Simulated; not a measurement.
The calculation used an electronic-structure code, DFT PBE, scalar-relativistic, plane waves, PAW. All cells share a 420 eV cutoff and Γ-centred k meshes spaced about 0.3 Å⁻¹ or finer (0.25 for metals, 2π included). Collinear spin in cells that started with moments and kept them past the coarse steps, no spin elsewhere.

Temperature and zero-point effects are left out. All come from trial cells, and lower structures may exist.

**Question.** Order these relaxed structures of FeRe2Ge2P by energy, lowest first, with the energy over the lowest of them.
A.

```cif
data_structure
_symmetry_space_group_name_H-M 'P-4m2'
_symmetry_Int_Tables_number 115
_cell_length_a 3.2896
_cell_length_b 3.2896
_cell_length_c 7.8369
_cell_angle_alpha 90.000
_cell_angle_beta 90.000
_cell_angle_gamma 90.000
_cell_volume 84.81
loop_
_atom_site_label
_atom_site_type_symbol
_atom_site_symmetry_multiplicity
_atom_site_Wyckoff_symbol
_atom_site_fract_x
_atom_site_fract_y
_atom_site_fract_z
_atom_site_occupancy
Fe1 Fe 1 a 0.00000 0.00000 0.00000 1
Re1 Re 2 g 0.50000 0.00000 0.74622 1
Ge1 Ge 2 g 0.50000 0.00000 0.39972 1
P1 P 1 b 0.50000 0.50000 0.00000 1
```

B.

```cif
data_structure
_symmetry_space_group_name_H-M 'P4mm'
_symmetry_Int_Tables_number 99
_cell_length_a 4.1912
_cell_length_b 4.1912
_cell_length_c 5.4626
_cell_angle_alpha 90.000
_cell_angle_beta 90.000
_cell_angle_gamma 90.000
_cell_volume 95.96
loop_
_atom_site_label
_atom_site_type_symbol
_atom_site_symmetry_multiplicity
_atom_site_Wyckoff_symbol
_atom_site_fract_x
_atom_site_fract_y
_atom_site_fract_z
_atom_site_occupancy
Fe1 Fe 1 b 0.50000 0.50000 0.17482 1
Re1 Re 2 c 0.50000 0.00000 0.86160 1
Ge1 Ge 1 a 0.00000 0.00000 0.14632 1
Ge2 Ge 1 a 0.00000 0.00000 0.58860 1
P1 P 1 b 0.50000 0.50000 0.61972 1
```

**Answer.** A (0 meV/atom), B (134 meV/atom). Forms: A P-4m2, moments up to 1.3 μB; B P4mm, moments up to 2.8 μB. Counting Ge or P atoms around Fe and Re (for each partner element, those within 1.25 times its shortest distance or 1.15 times the sum of covalent radii, where it is the nearest in units of that sum or under 1.3; a plus sign parts groups by distance over the sum of covalent radii): A has Fe 4, Re 7; B has Fe 1+5, Re 6. B holds Ge–Ge pairs (shortest 2.42 Å); in A the shortest Ge–Ge distance is 2.81 Å, near bonding range too.

These runs have no spin–orbit coupling, which can matter for Re. Another magnetic order may lie lower. Cells relaxed within their symmetry can be saddle points. Some candidate types were left out of the draw beforehand, so a known form may be missing.

Run times: 4 of the runs behind this (inputs of 6 atoms; 1 unconverged or failed) lasted 17 to 20 min of wall time each, on one thread of Intel Xeon at 2.5 GHz (Skylake/Cascade Lake). Launch command: `dft run input.yaml --threads 1 --pin off --max-ram 2560MiB --backend cpu --events-out ev --progress --plain --runs-dir out`. The hosts were shared with other jobs. The program was a development build.
